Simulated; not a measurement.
# Formation energy of RuAs2 in the CdI2-type structure

Level of theory: DFT, PBE, scalar-relativistic, no spin polarisation; plane waves to 420 eV with PAW datasets, 12×12×6 k-mesh, Gaussian smearing of 0.05 eV. The datasets are the program's generated set soft_2.

This is a trial structure; measured cells of the compound in the Crystallography Open Database are in space group Pnnm.

Symmetry: P-3m1, No. 164, trigonal system. Conventional cell: a = 3.260 Å, b = 3.260 Å, c = 5.568 Å, α = 90.00°, β = 90.00°, γ = 120.00°. Ru (site symmetry -3m) has 6 As at 2.52 Å as nearest neighbours. Around As (site symmetry 3m) lie 3 Ru at 2.52 Å. (Neighbours are counted to 15 % beyond the shortest distance.)

The elements were computed in their standard states with the same datasets, cutoff and functional. Absolute energies hang on the potentials; compare differences alone.

Energy of the relaxed cell (3 atoms, smearing extrapolated to zero): -15590.985 eV. Elements, in eV/atom: Ru -5878.688, As -4856.136.

Task: What is the formation energy?

Result: [-15590.985 − (1 × -5878.688 + 2 × -4856.136)] / 3 = -0.01 eV/atom, or -1 kJ per mole of atoms.

The value is for 0 K, without zero-point energy. A negative value shows stability against the elements alone, not against other compounds or structures.

The PBE single point behind this (3 atoms in its input) needed 22 s of wall time on 2 threads of Arm Neoverse V2, with a peak memory of 0.54 GiB. The command was `dft run input.yaml --threads 2 --pin off --max-ram 2662MiB --backend cpu --events-out ev --progress --plain --runs-dir out`. The host was shared, and the program was a development build.
